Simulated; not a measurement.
## Ta, A15: geometry optimisation

Computed with DFT, RPBE, plane waves (420 eV) with PAW, scalar-relativistic. (PAW data from PBE, frozen cores regenerated.)

k-point mesh 5×5×5, Fermi-Dirac smearing 0.1 eV, no spin polarisation. Cell and atoms relax.

Starting structure:

```cif
data_structure
_symmetry_space_group_name_H-M 'P 1'
_symmetry_Int_Tables_number 1
_cell_length_a 5.2476
_cell_length_b 5.2476
_cell_length_c 5.2476
_cell_angle_alpha 90.000
_cell_angle_beta 90.000
_cell_angle_gamma 90.000
_cell_volume 144.51
loop_
_atom_site_label
_atom_site_type_symbol
_atom_site_fract_x
_atom_site_fract_y
_atom_site_fract_z
_atom_site_occupancy
Ta1 Ta 0.00000 0.00000 0.00000 1
Ta2 Ta 0.50000 0.50000 0.50000 1
Ta3 Ta 0.25000 0.00000 0.50000 1
Ta4 Ta 0.75000 0.00000 0.50000 1
Ta5 Ta 0.50000 0.25000 0.00000 1
Ta6 Ta 0.50000 0.75000 0.00000 1
Ta7 Ta 0.00000 0.50000 0.25000 1
Ta8 Ta 0.00000 0.50000 0.75000 1
```

**Question.** What cell does the relaxation end in?

**Answer.** Pm-3n with a = 5.339 Å; 19.02 Å³ per atom against 18.06 at the start (5.3 %).

**Question.** How much energy does the relaxation gain?

**Answer.** 31.4 meV per atom.

Path of the relaxation (the plane waves are chosen anew near the end, which can shift the energy a little):

```tsv
step	E − E(final) (meV/atom)	V (Å³/atom)	P (GPa)	max force (eV/Å)
0	31.39	18.063	10.86	0.000
1	1.09	19.158	-1.30	0.000
2	0.50	19.025	0.01	0.000
3	0.00	19.025	0.04	0.000
```

Timing: the RPBE relaxation behind this (8 atoms in its input) took 8.4 s of wall time on 4 threads of Arm Neoverse V1, with a peak memory of 0.55 GiB. Launch command: `dft run input.yaml --threads 4 --pin off --max-ram 8192MiB --backend cpu --events-out ev --progress --plain --runs-dir out`. The host was shared, and the program was a development build.
